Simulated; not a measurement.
This is a band-structure calculation with the program on an ordered 8-atom cell of B₄SbAs₃ on the zincblende lattice (Amm2); the level of theory is PBE. Cell and atoms come from a relaxation with r2SCAN.

Input (YAML):
```yaml
crystal:
  lattice:
    - [3.4696091253, 0.0, 0.0]
    - [0.0, 3.4706725895, 4.9103215486]
    - [0.0, -3.4706725895, 4.9103215486]
  atoms:
    - { symbol: As, position: [0.0, 0.0016141667, 0.0016141667] }
    - { symbol: As, position: [0.5, 0.0022884997, 0.4973650542] }
    - { symbol: As, position: [0.5, 0.4973650542, 0.0022884997] }
    - { symbol: Sb, position: [0.0, 0.4992424519, 0.4992424519] }
    - { symbol: B, position: [0.5, 0.8758111544, 0.8758111544] }
    - { symbol: B, position: [0.0, 0.8899518867, 0.3696790775] }
    - { symbol: B, position: [0.0, 0.3696790775, 0.8899518867] }
    - { symbol: B, position: [0.5, 0.3640477088, 0.3640477088] }
kpoints:
  mp_grid: { grid: [8, 4, 4] }
  band_path:
    path:
      - [[0.0, 0.0, 0.0], [1.953905969197e-19, 0.5, 0.5], [2.312136459979e-19, 0.6251043146725, 0.3748956853275]]
      - [[1.073496671144e-19, 0.3748956853275, -0.3748956853275], [0.0, 0.0, 0.0], [0.5, 5.350575271321e-19, 2.483541651725e-19], [0.5, 0.3748956853275, -0.3748956853275]]
      - [[0.5, 0.6251043146725, 0.3748956853275], [0.5, 0.5, 0.5], [1.953905969197e-19, 0.5, 0.5]]
      - [[0.0, 0.0, 0.0], [1.692816565561e-19, 0.5, -1.116697667581e-17], [0.5, 0.5, -1.116697667581e-17], [0.5, 5.350575271321e-19, 2.483541651725e-19], [0.5, 0.5, 0.5]]
    npoints: 10
hamiltonian:
  xc: pbe
scf:
  occupations: { method: fermi_dirac, width: 0.02 }
  n_extra_bands: 6
output:
  forces: true
  stress: true
  eigenvalues: true
  write_density: true
  write_potential: true
  elf: true
  volumetric_format: npy
```

Command: `dft run input.yaml --threads 4 --pin off --max-ram 6451MiB --backend cpu --events-out ev --progress --plain --runs-dir out`. Wall time 15 s on 4 threads of AMD EPYC (Zen 3), with other jobs on the host, load about 0.9 per core; peak host memory 0.7 GiB.

Main lines of the log:
```
Functional definition: PBE
Crystal: 8 atoms, lattice volume = 118.259 Å³
Basis set: ecut = 420 eV, 2309 PW (Γ)
Bands: 42, of which v1, the nominal top of the filled ones, is band 36 counted from 1 (35 counted from 0)
Symmetry: 4 space group operations
Space group: Amm2 (ITA 38)
k-points: 35 of 128 (time reversal used)
preconditioner: auto → Resta (q_TF=auto, 2.512 Å⁻¹)  ε∞=5.0  [insulator: Δε(μ)=0.901 eV  σ=0.020 eV  ℏωp=19.3 eV]
SCF 1 converged in 7 iterations: F = -21675.550134 eV  dr2 = 2.55e-8
NSCF: frozen V_eff on 114 k-points
SCF converged after 7 iterations
Free energy (F): -21675.550134 eV
Fermi energy:    11.507079 eV
--- Forces (eV/Å), atoms counted from 1 ---
  atom   1  As      0.00000      0.00000    -0.02607
  atom   2  As      0.00000    -0.05041      0.00057
  atom   3  As      0.00000      0.05041      0.00057
  atom   4  Sb      0.00000      0.00000      0.03741
  atom   5  B       0.00000      0.00000    -0.01125
  atom   6  B       0.00000      0.01347      0.01195
  atom   7  B       0.00000    -0.01347      0.01195
  atom   8  B       0.00000      0.00000    -0.02513
--- Stress (GPa, compression-positive) ---
        1.759882       0.000000       0.000000
        0.000000       1.933669       0.000000
        0.000000       0.000000       1.963019
  P = ⅓ Tr σ = 1.8855 GPa (18.855 kbar)
--- Band table (eV; the first three rows and the last of 35) ---
  k-point 0: bands = […, 9.0638, 9.0882, 9.3735, 10.9211, 10.9465, 11.0814, 12.0951, 12.2415, 12.9121, 13.2433, …]
  k-point 1: bands = […, 8.5075, 9.0593, 9.2185, 9.3271, 10.5351, 10.6847, 12.3335, 13.0825, 13.5487, 13.7042, …]
  k-point 2: bands = […, 7.5959, 7.8992, 9.4791, 9.4827, 10.0640, 10.2618, 12.8870, 13.0994, 13.1815, 14.2956, …]
  k-point 34: bands = […, 6.9492, 7.0771, 8.7617, 9.0930, 9.2884, 9.5314, 12.0492, 12.1672, 12.2200, 12.3063, …]
```

The rows of the band table are 0: (0, 0, 0) = Γ, 1: (0, 0, 1/4), 2: (0, 0, -1/2) = S, 34: (-1/2, -1/2, -1/2) = T.

Levels along the path, in eV from the valence top (v1 is the last filled band, c1 the first empty one):
```tsv
point	distance (1/Å)	v1	c1
Γ	0.00	0.00	1.01
·	0.32	-0.95	0.87
Y	0.64	-1.48	1.26
·	0.75	-1.34	1.48
C₀	0.87	-1.05	1.89
Σ₀	0.87	-1.05	1.89
·	1.14	-0.39	1.52
·	1.48	-0.01	1.06
Γ	1.54	0.00	1.01
·	1.91	-0.45	1.44
·	2.36	-1.63	2.61
Z	2.45	-1.76	2.71
·	2.72	-2.81	3.31
·	3.06	-2.34	1.46
A₀	3.13	-2.12	1.22
E₀	3.13	-2.12	1.22
·	3.20	-1.95	1.07
·	3.31	-1.60	0.97
T	3.36	-1.55	0.97
·	3.63	-1.77	1.42
·	4.08	-2.02	1.72
Y	4.26	-1.48	1.26
Γ	4.26	0.00	1.01
·	4.37	-0.08	1.05
·	4.65	-0.63	1.47
S	4.82	-0.82	1.81
·	5.00	-1.07	2.55
·	5.45	-2.75	2.29
R	5.72	-2.73	1.78
·	5.83	-2.78	1.97
·	6.11	-2.09	3.11
Z	6.28	-1.76	2.71
·	6.40	-1.75	2.71
·	6.72	-1.60	1.52
T	6.91	-1.55	0.97
```

Planar averages along the third cell vector, from rho_z.tsv and v_z.tsv (valence density with its augmentation; electrostatic potential energy of an electron, of which only differences have a meaning):
```csv
z (Å),ρ (e/Å³),v_es (eV)
0.00,1.780,6.65
0.13,1.618,7.20
0.40,0.813,7.17
0.53,0.499,7.29
0.80,0.233,8.97
0.94,0.194,10.30
1.20,0.168,11.83
1.34,0.172,11.77
1.47,0.186,11.18
1.74,0.240,8.05
1.87,0.278,5.83
2.14,0.383,1.49
2.27,0.469,0.16
2.41,0.606,-0.19
2.67,1.131,1.59
2.81,1.450,2.89
3.07,1.584,4.38
3.21,1.300,4.66
3.47,0.600,5.37
3.61,0.386,6.18
3.74,0.268,7.40
4.01,0.178,10.34
4.14,0.162,11.35
4.41,0.162,11.80
4.54,0.176,11.31
4.68,0.200,10.19
4.94,0.270,6.29
5.08,0.316,3.95
5.34,0.472,0.74
5.48,0.640,0.77
5.75,1.288,3.63
5.88,1.637,5.40
```

PBE gives an indirect gap of 0.85 eV, from Γ to Γ–Y (0.40 of the way from Γ); the least direct gap is 1.01 eV at Γ. Edges are sought over the mesh and the listed points. The mean pressure at these positions is +1.89 GPa, compression counted positive. The largest force is 0.05 eV/Å.

Values at 0 K without nuclear motion; spin polarisation is off, and the phase may be a hypothetical one.

No spin-orbit coupling is included; it can move band edges with weight on the heavy atoms by tenths of an eV.
